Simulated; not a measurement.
## Time and memory for TaNO

```yaml
crystal:
  lattice:
    - [5.0878679839, 0.0, 0.0]
    - [0.0, 5.1490447532, 0.0]
    - [-0.902449113, 0.0, 5.2246184556]
  atoms:
    - { symbol: Ta, position: [0.2937587584, 0.0456425054, 0.2158613039] }
    - { symbol: Ta, position: [0.7062412416, 0.5456425054, 0.2841386961] }
    - { symbol: Ta, position: [0.7062412416, 0.9543574946, 0.7841386961] }
    - { symbol: Ta, position: [0.2937587584, 0.4543574946, 0.7158613039] }
    - { symbol: "N", position: [0.4428338356, 0.7558993651, 0.4797965817] }
    - { symbol: "N", position: [0.5571661644, 0.2558993651, 0.0202034183] }
    - { symbol: "N", position: [0.5571661644, 0.2441006349, 0.5202034183] }
    - { symbol: "N", position: [0.4428338356, 0.7441006349, 0.9797965817] }
    - { symbol: O, position: [0.0620946046, 0.3258170329, 0.3467165315] }
    - { symbol: O, position: [0.9379053954, 0.8258170329, 0.1532834685] }
    - { symbol: O, position: [0.9379053954, 0.6741829671, 0.6532834685] }
    - { symbol: O, position: [0.0620946046, 0.1741829671, 0.8467165315] }
kpoints:
  mp_grid: { grid: [6, 6, 6] }
scf:
  occupations: { method: fermi_dirac, width: 0.02 }
hamiltonian:
  xc: pbe
  pseudopotentials: { kind: paw }
output:
  forces: true
  stress: true
  populations: true
  efg:
    quadrupole_moments_barn: { Ta: 3.17, "N": 0.02044, O: -0.02558 }
    contact_densities: true
relax:
  f_tol: 0.02
  max_steps: 60
```

```sh
dft run input.yaml --threads 4 --pin off --max-ram 8192MiB --backend cpu --events-out ev --progress --plain --runs-dir out
```

It runs on 4 threads of Intel Xeon Platinum 8259CL CPU @ 2.50GHz (Skylake/Cascade Lake) (x86_64; 16 cores open to the job, memory cap 8.0 GiB, no GPU), a shared host with a load of 0.7 a core.

Question: How much time and memory should be set aside?

Answer: About 68 s of wall time (4.1 min of CPU time) and 1 GiB. The run holds 96 valence electrons in 60 bands, about 2677 plane waves a k-point and 80 irreducible k-points, and took 38 SCF iterations, over 7 ionic steps. Times on a shared host vary by tens of per cent.
